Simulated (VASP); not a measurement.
**AgI (strained zincblende), r²SCAN single-point calculation: the unnamed code's output and VASP's**

```
Ag I
1.0
     0.00000    3.28857    3.42012
     3.28857    0.00000    3.42012
     3.28857    3.28857    0.00000
Ag I
1 1
Direct
  0.00000 0.00000 0.00000
  0.25000 0.25000 0.25000
```

The unnamed code printed

```
SCF 1 converged in 6 iterations: F = -15132.572176 eV  dr2 = 3.22e-8
  greatest PAW one-centre occupation: 1.002 electrons in one spin orbital (limit 2), on the Ag atom at site 0 (counted from 0), in its partial waves of l = 1
NSCF: frozen V_eff on 6 k-points
SCF converged after 6 iterations
Free energy (F): -15132.572176 eV
Harris-Foulkes:  -15132.572176 eV  (|F-HF|=1.32e-8)
Internal energy: -15132.572176 eV  (E = F + TS)
E sigma→0 (E₀):  -15132.572176 eV
Fermi energy:    5.435823 eV
--- Per-component energies (eV) ---
  E_band       = -843.453671
  E_kinetic    = 716.163975
  E_local      = -5679.582819  (includes V_loc(G=0)·N_el)
  E_nonlocal   = -5.873077
  E_hartree    = 2679.066568
  E_xc         = -296.893707
  E_vxc        = -399.258195  (∫ρ·V_xc dr)
  E_paw        = -8764.479055  (= ΣΔE_a)
  E_vpaw       = -860.089251  (= ΣTr[D̂ρ^β])
  E_aug_tail   = 0.000043  (compensation charges beyond the density's cutoff)
  E_vtau       = 27.037258  (kinetic-family band-sum trace: ∫τ·v_τ [+ j·A + Jᵃ·Aᵃ] dr)
  E_ewald      = -3780.537845
  E_core_change = -0.436258  (= ΣΔE_core)
  E_smearing   = -0.000000  (= −TS)
  E_closure    = -0.000000  (closes the sum)
  Σ components = -15132.572176   (vs F -15132.572176, Δ=0.00e0)
--- Forces (eV/Å), atoms counted from 1 ---
  atom   1  Ag     0.00000000    -0.00000000    -0.00000000
  atom   2  I     -0.00000000    -0.00000000    -0.00000000
  max |Σ_I F_I| component: 8.67e-18 eV/Å
--- Stress (GPa, compression-positive) ---
       -0.957903      -0.000000       0.000000
        0.000000      -0.957903       0.000000
        0.000000       0.000000      -1.227809
  P = ⅓ Tr σ = -1.0479 GPa (-10.479 kbar)
--- Band table (eV; the first three rows and the last of 30) ---
  k-point 0: bands = ["-87.2620", "-49.9278", "-49.9278", "-49.9259", "-40.0153", "-40.0153", "-40.0132", "-40.0092", "-40.0054", "-7.3335", "1.5285", "1.5508", "1.5508", "2.6024", "2.6265", "5.3656", "5.4358", "5.4358", "7.2393", "11.8228", "11.8677", "11.8677"]
  k-point 1: bands = ["-87.2620", "-49.9278", "-49.9278", "-49.9259", "-40.0153", "-40.0153", "-40.0132", "-40.0092", "-40.0054", "-7.2745", "1.5224", "1.5801", "1.5976", "2.6018", "2.6204", "4.5290", "5.2286", "5.2801", "8.0479", "11.4608", "12.0777", "12.1429"]
  k-point 2: bands = ["-87.2620", "-49.9278", "-49.9278", "-49.9260", "-40.0154", "-40.0153", "-40.0132", "-40.0092", "-40.0054", "-7.1522", "1.5740", "1.6541", "1.6893", "2.6209", "2.6242", "3.3327", "4.9119", "4.9772", "8.6484", "11.9535", "12.2588", "12.3948"]
  k-point 29: bands = ["-87.2620", "-49.9278", "-49.9278", "-49.9260", "-40.0153", "-40.0153", "-40.0132", "-40.0095", "-40.0053", "-7.0237", "1.3325", "2.0440", "2.0440", "2.6896", "2.6953", "3.0147", "3.8858", "3.8858", "9.6051", "9.8588", "13.9420", "15.5389"]
```

The two codes use different PAW datasets and cutoffs. VASP's cell holds 18 valence electrons and the unnamed code's 36. The unnamed code's stress includes a Pulay correction; VASP's doesn't.

What does VASP give for the same cell and level of theory?

gap between bands v and c 1.77 eV; least direct gap 1.77 eV; pressure -1.1 GPa.

From OUTCAR

```
k-points           NKPTS =     30   k-points in BZ     NKDIM =     30   number of bands    NBANDS=     16

   NELECT =      18.0000    total number of electrons

   dimension x,y,z NGX =    36 NGY =   36 NGZ =   36
   dimension x,y,z NGXF=    72 NGYF=   72 NGZF=   72

  energy-cutoff  :      520.00
  volume of cell :       73.98
      direct lattice vectors                 reciprocal lattice vectors
     0.000000000  3.288574940  3.420117938    -0.152041541  0.152041541  0.146193789
     3.288574940  0.000000000  3.420117938     0.152041541 -0.152041541  0.146193789
     3.288574940  3.288574940  0.000000000     0.152041541  0.152041541 -0.146193789

 k-points in reciprocal lattice and weights: KPOINTS created by Atomic Simulation Env
   0.00000000  0.00000000  0.00000000       0.005
   0.16666667  0.00000000  0.00000000       0.037
   0.33333333 -0.00000000  0.00000000       0.037
   0.50000000  0.00000000  0.00000000       0.019
   0.16666667  0.16666667  0.00000000       0.009
   0.33333333  0.16666667  0.00000000       0.037
   0.50000000  0.16666667  0.00000000       0.037
  -0.33333333  0.16666667  0.00000000       0.037
   ...

 E-fermi :   2.1687

 k-point     1 :       0.0000    0.0000    0.0000
  band No.  band energies     occupation
      1     -10.7427      2.00000
      2      -1.8484      2.00000
      3      -1.8256      2.00000
      4      -1.8256      2.00000
      5      -0.7531      2.00000
      6      -0.7291      2.00000
      7       1.9864      2.00000
      8       2.0567      2.00000
      9       2.0567      2.00000
     10       3.8279      0.00000
     11       8.3909      0.00000
     12       8.4349      0.00000
     13       8.4349      0.00000
     14      11.2990      0.00000
     15      12.2315      0.00000
     16      12.7147      0.00000

 k-point     2 :       0.1667    0.0000    0.0000
  band No.  band energies     occupation
      1     -10.6841      2.00000
      2      -1.8576      2.00000
      3      -1.7969      2.00000
      4      -1.7787      2.00000
      5      -0.7538      2.00000
      6      -0.7353      2.00000
      7       1.1493      2.00000
      8       1.8489      2.00000
      9       1.9002      2.00000
     10       4.6385      0.00000
     11       8.0406      0.00000
     12       8.6458      0.00000
     13       8.7097      0.00000
     14      11.5644      0.00000
     15      11.8920      0.00000
     16      12.1480      0.00000

 k-point     3 :       0.3333   -0.0000    0.0000
  band No.  band energies     occupation
      1     -10.5623      2.00000
      2      -1.8156      2.00000
      3      -1.7236      2.00000
      4      -1.6865      2.00000
      5      -0.7348      2.00000
      6      -0.7318      2.00000
      7      -0.0387      2.00000
      8       1.5311      2.00000
      9       1.5959      2.00000
     10       5.2369      0.00000
     11       8.5409      0.00000
     12       8.8346      0.00000
     13       8.9642      0.00000
     14      11.5154      0.00000
     15      12.1049      0.00000
     16      12.1543      0.00000

 k-point     4 :       0.5000    0.0000    0.0000
  band No.  band energies     occupation
      1     -10.4991      2.00000
      2      -1.7055      2.00000
      3      -1.6826      2.00000
      4      -1.6427      2.00000
      5      -0.7185      2.00000
      6      -0.7103      2.00000
      7      -0.6236      2.00000
      8       1.3715      2.00000
      9       1.4435      2.00000
     10       5.2721      0.00000
     11       8.6921      0.00000
     12       8.9282      0.00000
     13       9.4138      0.00000
     14      11.5896      0.00000
     15      13.2520      0.00000
     16      13.4277      0.00000

 k-point     5 :       0.1667    0.1667    0.0000
  band No.  band energies     occupation
      1     -10.6685      2.00000
      2      -1.9152      2.00000
      3      -1.7365      2.00000
      4      -1.7365      2.00000
      5      -0.7849      2.00000
      6      -0.7133      2.00000
      7       1.1842      2.00000
      8       1.6546      2.00000
      9       1.6546      2.00000
     10       4.9527      0.00000
     11       7.5203      0.00000
     12       9.0906      0.00000
     13       9.0906      0.00000
     14      10.3344      0.00000
     15      12.8449      0.00000
     16      12.8956      0.00000

 k-point     6 :       0.3333    0.1667    0.0000
  band No.  band energies     occupation
      1     -10.5695      2.00000
      2      -1.9159      2.00000
      3      -1.6465      2.00000
      4      -1.6338      2.00000
      5      -0.7850      2.00000
      6      -0.7037      2.00000
      7       0.2872      2.00000
      8       1.3025      2.00000
      9       1.3161      2.00000
     10       5.7598      0.00000
     11       7.4805      0.00000
     12       8.8992      0.00000
     13       9.5762      0.00000
     14      10.9093      0.00000
     15      12.8450      0.00000
     16      13.2163      0.00000

 ...

  Total       -0.4824757     -0.4824757     -0.6101464      0.0000000      0.0000000      0.0000000
  in kB      -10.4495960    -10.4495960    -13.2147227      0.0000000      0.0000000      0.0000000
  external PRESSURE =     -11.3713049 kB  Pullay stress =       0.0000000 kB

 POSITION                                       TOTAL-FORCE (eV/Angst)
 -----------------------------------------------------------------------------------
      0.00000      0.00000      0.00000         0.000000      0.000000      0.000000
      1.64429      1.64429      1.71006        -0.000000     -0.000000     -0.000000
 -----------------------------------------------------------------------------------
    total drift:                               -0.000000     -0.000000      0.000003

  FREE ENERGIE OF THE ION-ELECTRON SYSTEM (eV)
  ---------------------------------------------------
  free  energy   TOTEN  =       -46.5127799774 eV

  energy  without entropy=      -46.5127799774  energy(sigma->0) =      -46.51277998
```

Run time: the r2SCAN single point behind this (2 atoms in its input) needed 1.8 min on one MPI rank of Intel Xeon Platinum 8488C. Command: `mpirun -np 1 vasp_std`. The host was shared with other jobs.
